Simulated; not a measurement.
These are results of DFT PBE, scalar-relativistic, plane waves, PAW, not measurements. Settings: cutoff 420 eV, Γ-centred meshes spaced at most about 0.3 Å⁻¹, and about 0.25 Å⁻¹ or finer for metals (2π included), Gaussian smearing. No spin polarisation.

These are static total energies at zero pressure.

Two relaxed structures of Si2C:

1.

```
CELL_PARAMETERS angstrom
3.04225 0.00000 0.00000
0.00000 4.66843 0.00000
-0.13279 0.00000 5.50102
ATOMIC_POSITIONS crystal
Si 0.32256 0.63204 0.48045
Si 0.67744 0.13204 0.51955
Si 0.75636 0.31665 0.11624
Si 0.24364 0.81665 0.88376
C 0.74575 0.05128 0.86428
C 0.25425 0.55128 0.13572
```

2.

```
CELL_PARAMETERS angstrom
-1.92401 2.88280 4.49897
1.92401 -2.88280 4.49897
1.92401 2.88280 -4.49897
ATOMIC_POSITIONS crystal
Si 0.61792 0.32183 0.29609
Si 0.97427 0.67817 0.29609
Si 0.38208 0.67817 0.70391
Si 0.02574 0.32183 0.70391
C 0.38068 0.50000 0.88068
C 0.61932 0.50000 0.11932
```

Question: Which would you expect to be lower, and how large is the difference?

Answer: Cell 1 is lower, by 53 meV/atom. Cell 1 has space group P2_1 (No. 4), 13.0 Å³/atom and no gap on its mesh; cell 2 has space group Immm (No. 71), 16.6 Å³/atom and a gap of 0.06 eV. Counting C atoms around Si (those within 1.25 times the shortest such distance or 1.15 times the sum of covalent radii, 1.27 where that leaves under three; a slash parts the counts of unlike sites), cell 1 has Si 1/3 and cell 2 has Si 1. Cell 1 holds Si–Si pairs (shortest 2.40 Å); cell 2 holds Si–Si nets (shortest 2.35 Å) and C–C pairs (shortest 1.38 Å). The denser one is the lower, and pressure would at first widen the difference. Even the lower one lies +0.24 eV/atom against the reference forms of the elements (uncorrected), so neither is stable at this level. Origin: cell 1, invented, then shaken at random and relaxed again; cell 2, invented.

Cells relaxed within their symmetry can be saddle points.
